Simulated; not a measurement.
Level of theory: DFT PBE, scalar-relativistic, plane waves, PAW. All cells share a 420 eV cutoff and Γ-centred k meshes spaced at most about 0.3 Å⁻¹ (2π included). No spin polarisation.

These are static total energies at zero pressure.

Compare these two cells of Mg3S2, each relaxed at this level.

A.

```xyz
5
Lattice="-1.8109 1.8109 7.6148 1.8109 -1.8109 7.6148 1.8109 1.8109 -7.6148" Properties=species:S:1:pos:R:3 pbc="T T T"
Mg    0.0000    0.0000    0.0000
Mg    0.0000    0.0000    5.2712
Mg    0.0000    0.0000    9.9584
S     0.0000    0.0000    2.5420
S     0.0000    0.0000   12.6876
```

B.

```xyz
10
Lattice="4.1849 0.0000 0.0000 -2.0925 3.6242 0.0000 0.0000 0.0000 15.6070" Properties=species:S:1:pos:R:3 pbc="T T T"
Mg    0.0000    2.4162   13.9365
Mg    2.0925    1.2081    6.1330
Mg    2.0925    1.2081   11.7052
Mg    0.0000    2.4162    9.4740
Mg    2.0925    1.2081    1.6705
Mg    0.0000    2.4162    3.9017
S     2.0925    1.2081    9.1452
S     2.0925    1.2081   14.2653
S     0.0000    2.4162    6.4618
S     0.0000    2.4162    1.3417
```

Question: Which would you expect to be lower, and how large is the difference?

Answer: A is lower, by 62 meV/atom. A has space group I4/mmm (No. 139), 20.0 Å³/atom and a gap of 0.43 eV on its mesh; B has space group P6_3/mmc (No. 194), 23.7 Å³/atom and a gap of 0.38 eV. Counting S atoms around Mg (those within 1.25 times the shortest such distance or 1.15 times the sum of covalent radii, 1.27 where that leaves under three; a plus sign parts nearer from farther groups; a slash parts the counts of unlike sites), A has Mg 2/5 and B has Mg 2/3+1. The denser one is the lower, and pressure would at first widen the difference. In A, around Mg on a site of symmetry 4/mmm lie 2 S at 2.54 Å; Mg on a site of symmetry 4mm has 4 S at 2.57 Å and 1 S at 2.73 Å; S has 5 Mg at 2.54–2.57 Å and 1 Mg at 2.73 Å. In B, around Mg on a site of symmetry 3m lie 3 S at 2.44 Å and 1 S at 3.01 Å; Mg on a site of symmetry -6m2 has 2 S at 2.56 Å; around S lie 4 Mg at 2.44–2.56 Å and 1 Mg at 3.01 Å. Both come from invented guesses. The lowest form computed isn't among them: it has the anti-tetradymite type, space group R-3m (No. 166), 19.9 Å³/atom and lies 117 meV/atom below the best shown.

Kohn–Sham gaps at this level usually fall short of measured ones. Cells relaxed within their symmetry can be saddle points. Some candidate types were left out of the draw beforehand, so a known form may be missing.
